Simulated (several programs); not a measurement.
What each method gives for BP (honeycomb monolayer)

A free-standing honeycomb monolayer of BP, relaxed with r2SCAN in the unnamed code, was computed with several methods. In-plane lattice: a = 3.204 Å, b = 3.204 Å, γ = 120.0°; thickness between the outer nuclei 0.00 Å. B has 3 P at 1.85 Å; P has 3 B at 1.85 Å. Values at 0 K without nuclear motion; spin polarisation is off, and the phase may be a hypothetical one.

```
CELL_PARAMETERS angstrom
3.20376 0.00000 0.00000
-1.60188 2.77454 0.00000
0.00000 0.00000 24.60000
ATOMIC_POSITIONS crystal
B 0.33333 0.66667 0.33333
P 0.66667 0.33333 0.33333
```
The sheet repeats along a and b alone.

Gaps and times are for a single point on this cell. Times are rough, from shared hosts (AMD EPYC 7R13 Processor; Arm Neoverse N1; NVIDIA H100 80GB HBM3), and each method has its own mesh and cell size. PM6 (MOPAC), PM7 (MOPAC), GFN1-xTB (tblite), GFN2-xTB (tblite) treat a cluster of cells at its zone centre, which samples few k points: where these miss a band edge, the gap comes out too large for that reason alone. Gaps from k meshes are read at a limited set of points (mesh, symmetry points, PBE's band edges), so each method's own least gap may be somewhat smaller. xTB and the PM methods were fitted mostly to molecules, and can miss a solid's gap by electronvolts. Minimal bases can be far off for gaps. Times of the plane-wave ladder aren't listed, since it ran on unlike processors and cards. GLLB-SC's gap includes the derivative discontinuity. d marks a direct gap, i an indirect one (no mark: not told apart), a dash a value that wasn't computed or didn't pass its checks.

```tsv
method	kind	gap (eV)	atoms computed	processor time
PM7 (MOPAC)	semi-empirical	2.06	cluster	–
PM6 (MOPAC)	semi-empirical	4.53	cluster	–
GFN1-xTB (tblite)	tight binding	0.72	cluster	–
GFN2-xTB (tblite)	tight binding	0.83	cluster	–
light PBE (260 eV and a coarse mesh)	light plane-wave	0.90 d	2	2.8 s
LDA	semilocal	0.83 d	2	–
PBE/single zeta (GPAW)	small basis	1.13 d	2	–
PBE	semilocal	0.89 d	2	–
GLLB-SC (GPAW)	model potential	1.59	2	–
r2SCAN	semilocal	1.08 d	2	–
r2SCANh	hybrid	1.46 d	2	–
LC-ωPBE	hybrid	5.29 d	2	–
HSE06	hybrid	1.35 d	2	–
PBE0	hybrid	1.96 d	2	–
```

Against HSE06 (1.35 eV) and with closed or daggered gaps left aside, the nearest gap at the points sampled is that of r2SCANh (+0.11 eV) and the farthest that of LC-ωPBE (+3.94 eV). HSE06 is only a yardstick of convenience, and nearness to it can be luck.
